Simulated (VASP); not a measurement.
## AlGaN$_{2}$ (ordered alloy on zincblende lattice), PBE single-point calculation: the unnamed code's output and VASP's

```yaml
crystal:
  lattice:
    - [1.56772, 0.90513, 5.12016]
    - [-1.56772, 0.90513, 5.12016]
    - [0.00000, -1.81025, 5.12016]
  atoms:
    - { symbol: Al, position: [0.00026, 0.00026, 0.00026] }
    - { symbol: Ga, position: [0.49980, 0.49980, 0.49980] }
    - { symbol: N, position: [0.37234, 0.37234, 0.37234] }
    - { symbol: N, position: [0.87760, 0.87760, 0.87760] }
```

The unnamed code printed

```
SCF 1 converged in 6 iterations: F = -5092.074658 eV  dr2 = 4.45e-9
  greatest PAW one-centre occupation: 0.995 electrons in one spin orbital (limit 2), on the Ga atom at site 1 (counted from 0), in its partial waves of l = 2
NSCF: frozen V_eff on 94 k-points
SCF converged after 6 iterations
Free energy (F): -5092.074658 eV
Harris-Foulkes:  -5092.074658 eV  (|F-HF|=1.06e-9)
Internal energy: -5092.074658 eV  (E = F + TS)
E sigma→0 (E₀):  -5092.074658 eV
Fermi energy:    9.931243 eV
--- Per-component energies (eV) ---
  E_band       = 2.667488
  E_kinetic    = 406.772535
  E_local      = -2555.922799  (includes V_loc(G=0)·N_el)
  E_nonlocal   = 529.788466
  E_hartree    = 1162.297339
  E_xc         = -230.762379
  E_vxc        = -242.276314  (∫ρ·V_xc dr)
  E_paw        = -2715.329115  (= ΣΔE_a)
  E_vpaw       = -460.289887  (= ΣTr[D̂ρ^β])
  E_aug_tail   = 0.000113  (compensation charges beyond the density's cutoff)
  E_ewald      = -1688.918818
  E_smearing   = -0.000000  (= −TS)
  E_closure    = -0.000000  (closes the sum)
  Σ components = -5092.074658   (vs F -5092.074658, Δ=0.00e0)
--- Forces (eV/Å), atoms counted from 1 ---
  atom   1  Al     0.00000000    -0.00000000     0.01174680
  atom   2  Ga     0.00000000    -0.00000000    -0.01454645
  atom   3  N      0.00000000     0.00000000    -0.07619028
  atom   4  N      0.00000000     0.00000000     0.07895955
  max |Σ_I F_I| component: 3.04e-5 eV/Å
--- Stress (GPa, compression-positive) ---
        5.457868       0.000000       0.000000
        0.000000       5.457868       0.000000
        0.000000       0.000000       5.404033
  P = ⅓ Tr σ = 5.4399 GPa (54.399 kbar)
--- Band table (eV; the first three rows and the last of 116) ---
  k-point 0: bands = ["-7.0930", "-5.8363", "-4.6415", "-4.6415", "-4.3668", "-4.3668", "-3.6480", "1.9419", "7.5464", "7.5464", "8.3931", "8.5602", "8.5602", "11.2729", "14.5407", "17.6486", "19.0921", "19.0921"]
  k-point 1: bands = ["-6.9788", "-5.8028", "-4.6243", "-4.6225", "-4.3817", "-4.3675", "-3.5913", "2.1091", "6.9933", "7.4521", "7.7212", "8.3160", "8.3915", "11.9918", "15.0676", "16.8529", "19.0844", "19.3828"]
  k-point 2: bands = ["-6.6743", "-5.7153", "-4.5754", "-4.5583", "-4.4034", "-4.3655", "-3.4397", "2.5834", "5.7810", "6.2550", "7.2225", "7.9753", "8.0008", "13.1576", "15.4068", "16.4334", "18.3969", "19.5927"]
  k-point 115: bands = ["-6.6153", "-6.1578", "-4.6417", "-4.6417", "-4.3661", "-4.3661", "-4.2939", "4.3011", "5.4040", "7.6557", "7.6557", "8.3907", "8.3907", "13.3019", "14.0277", "17.8869", "18.6585", "19.9279"]
```

The two codes use different PAW datasets and cutoffs. VASP's cell holds 26 valence electrons and the unnamed code's 26. The unnamed code's stress includes a Pulay correction; VASP's doesn't. The unnamed code solved a whole band path, VASP its corner points and band edges.

Problem. What does VASP give for the same cell and level of theory?

Solution. gap between bands v and c 2.72 eV; least direct gap 2.72 eV; pressure 5.3 GPa; largest force 0.09 eV/Å.

From OUTCAR

```
k-points           NKPTS =    116   k-points in BZ     NKDIM =    116   number of bands    NBANDS=     21

   NELECT =      26.0000    total number of electrons

   dimension x,y,z NGX =    40 NGY =   40 NGZ =   40
   dimension x,y,z NGXF=    80 NGYF=   80 NGZF=   80

  energy-cutoff  :      520.00
  volume of cell :       43.59
      direct lattice vectors                 reciprocal lattice vectors
     1.567723894  0.905125812  5.120161348     0.318933712  0.184136464  0.065102115
    -1.567723894  0.905125812  5.120161348    -0.318933712  0.184136464  0.065102115
     0.000000000 -1.810251624  5.120161348     0.000000000 -0.368272928  0.065102115

 k-points in reciprocal lattice and weights: KPOINTS created by Atomic Simulation Env
   0.00000000  0.00000000  0.00000000       0.001
   0.10000000 -0.00000000  0.00000000       0.006
   0.20000000 -0.00000000  0.00000000       0.006
   0.30000000  0.00000000  0.00000000       0.006
   0.40000000  0.00000000  0.00000000       0.006
   0.50000000 -0.00000000 -0.00000000       0.003
   0.10000000  0.10000000  0.00000000       0.006
   0.20000000  0.10000000  0.00000000       0.012
   ...

 E-fermi :   6.1705

 k-point     1 :       0.0000    0.0000    0.0000
  band No.  band energies     occupation
      1      -9.8711      2.00000
      2      -8.5916      2.00000
      3      -7.3668      2.00000
      4      -7.3668      2.00000
      5      -7.0898      2.00000
      6      -7.0898      2.00000
      7      -6.3918      2.00000
      8      -0.8352      2.00000
      9       4.7735      2.00000
     10       4.7735      2.00000
     11       5.6216      2.00000
     12       5.7889      2.00000
     13       5.7889      2.00000
     14       8.5107      0.00000
     15      11.7703      0.00000
     16      14.8809      0.00000
     17      16.3224      0.00000
     18      16.3224      0.00000
     19      17.1085      0.00000
     20      17.1085      0.00000
     21      17.1456      0.00000

 k-point     2 :       0.1000   -0.0000    0.0000
  band No.  band energies     occupation
      1      -9.7560      2.00000
      2      -8.5577      2.00000
      3      -7.3500      2.00000
      4      -7.3477      2.00000
      5      -7.1049      2.00000
      6      -7.0904      2.00000
      7      -6.3355      2.00000
      8      -0.6681      2.00000
      9       4.2202      2.00000
     10       4.6788      2.00000
     11       4.9514      2.00000
     12       5.5444      2.00000
     13       5.6201      2.00000
     14       9.2280      0.00000
     15      12.2973      0.00000
     16      14.0839      0.00000
     17      16.3073      0.00000
     18      16.6133      0.00000
     19      16.8474      0.00000
     20      17.3375      0.00000
     21      17.4358      0.00000

 k-point     3 :       0.2000   -0.0000    0.0000
  band No.  band energies     occupation
      1      -9.4481      2.00000
      2      -8.4693      2.00000
      3      -7.3002      2.00000
      4      -7.2853      2.00000
      5      -7.1276      2.00000
      6      -7.0883      2.00000
      7      -6.1851      2.00000
      8      -0.1935      2.00000
      9       3.0068      2.00000
     10       3.4849      2.00000
     11       4.4486      2.00000
     12       5.2036      2.00000
     13       5.2286      2.00000
     14      10.3916      0.00000
     15      12.6353      0.00000
     16      13.6628      0.00000
     17      15.6183      0.00000
     18      16.8176      0.00000
     19      17.2668      0.00000
     20      17.5620      0.00000
     21      17.9188      0.00000

 k-point     4 :       0.3000    0.0000    0.0000
  band No.  band energies     occupation
      1      -9.0825      2.00000
      2      -8.3342      2.00000
      3      -7.2520      2.00000
      4      -7.2348      2.00000
      5      -7.0734      2.00000
      6      -7.0259      2.00000
      7      -5.9914      2.00000
      8       0.4262      2.00000
      9       1.7867      2.00000
     10       2.1036      2.00000
     11       4.1972      2.00000
     12       4.6720      2.00000
     13       4.7248      2.00000
     14      11.2699      0.00000
     15      11.8343      0.00000
     16      14.0663      0.00000
     17      15.2964      0.00000
     18      16.5329      0.00000
     19      17.2685      0.00000
     20      17.7879      0.00000
     21      18.5681      0.00000

 ...

  Total        1.4502106      1.4502106      1.4440362      0.0000000      0.0000000      0.0000000
  in kB       53.3001251     53.3001251     53.0731947      0.0000000      0.0000000      0.0000000
  external PRESSURE =      53.2244816 kB  Pullay stress =       0.0000000 kB

 POSITION                                       TOTAL-FORCE (eV/Angst)
 -----------------------------------------------------------------------------------
      0.00000      0.00000      0.00396         0.000000      0.000000      0.009330
      0.00000      0.00000      7.67713         0.000000     -0.000000     -0.008108
      0.00000      0.00000      5.71937         0.000000     -0.000000     -0.092762
      0.00000      0.00000     13.48040         0.000000      0.000000      0.091540
 -----------------------------------------------------------------------------------
    total drift:                                0.000000      0.000000     -0.000086

  FREE ENERGIE OF THE ION-ELECTRON SYSTEM (eV)
  ---------------------------------------------------
  free  energy   TOTEN  =       -26.9554259026 eV

  energy  without entropy=      -26.9554259026  energy(sigma->0) =      -26.95542590
```

The PBE single point behind this (4 atoms in its input) took 4.8 min of wall time on one MPI rank of Intel Xeon Platinum 8488C. Command: `mpirun -np 1 vasp_std`. The host was shared, so the time is rough.
